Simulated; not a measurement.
Level of theory: DFT PBE, scalar-relativistic, plane waves, PAW, and for the lanthanide a 4f-in-core norm-conserving potential. Settings: cutoff 690 eV, Γ-centred meshes spaced at most about 0.3 Å⁻¹, and about 0.25 Å⁻¹ or finer for metals (2π included), Gaussian smearing. No spin polarisation.

All energies are static (0 K, no zero-point motion).

Compare these two cells of TmIr₂, each relaxed at this level.

A.

```xyz
6
Lattice="0.0000 3.7623 3.7623 3.7623 0.0000 3.7623 3.7623 3.7623 0.0000" Properties=species:S:1:pos:R:3 pbc="T T T"
Tm    5.6435    5.6435    5.6435
Tm    3.7623    3.7623    3.7623
Ir    0.9406    0.9406    0.9406
Ir    0.9406    2.8217    2.8217
Ir    2.8217    0.9406    2.8217
Ir    2.8217    2.8217    0.9406
```

B.

```xyz
3
Lattice="4.2815 0.0000 0.0000 -2.1407 3.7079 0.0000 0.0000 0.0000 3.7391" Properties=species:S:1:pos:R:3 pbc="T T T"
Tm    0.0000    0.0000    0.0000
Ir    0.0000    2.4719    1.8695
Ir    2.1407    1.2360    1.8695
```

**Question.** Which is lower in energy, and by how much?

**Answer.** A is lower, by 275 meV/atom. A has the cubic Laves (C15) type, space group Fd-3m (No. 227), 17.8 Å³/atom and no gap on its mesh; B has the AlB2 type, space group P6/mmm (No. 191), 19.8 Å³/atom and no gap. Counting all near atoms (those within 1.25 times the shortest distance at each site; a plus sign parts nearer from farther groups), A has Tm 16, Ir 6+6 and B has Tm 12+2, Ir 3. The denser one is the lower, and pressure would at first widen the difference. In A, around Tm lie 12 Ir at 3.12 Å and 4 Tm at 3.26 Å; around Ir lie 6 Ir at 2.66 Å and 6 Tm at 3.12 Å. In B, around Tm lie 12 Ir at 3.10 Å and 2 Tm at 3.74 Å; Ir has 3 Ir at 2.47 Å and 6 Tm at 3.10 Å. Origin: A, reached from a Materials Project cell, among other starts; B, invented.

These runs have no spin–orbit coupling, which can matter for Ir. Cells relaxed within their symmetry can be saddle points.

The lanthanide is trivalent by construction, without f bands, f moments or other valences.
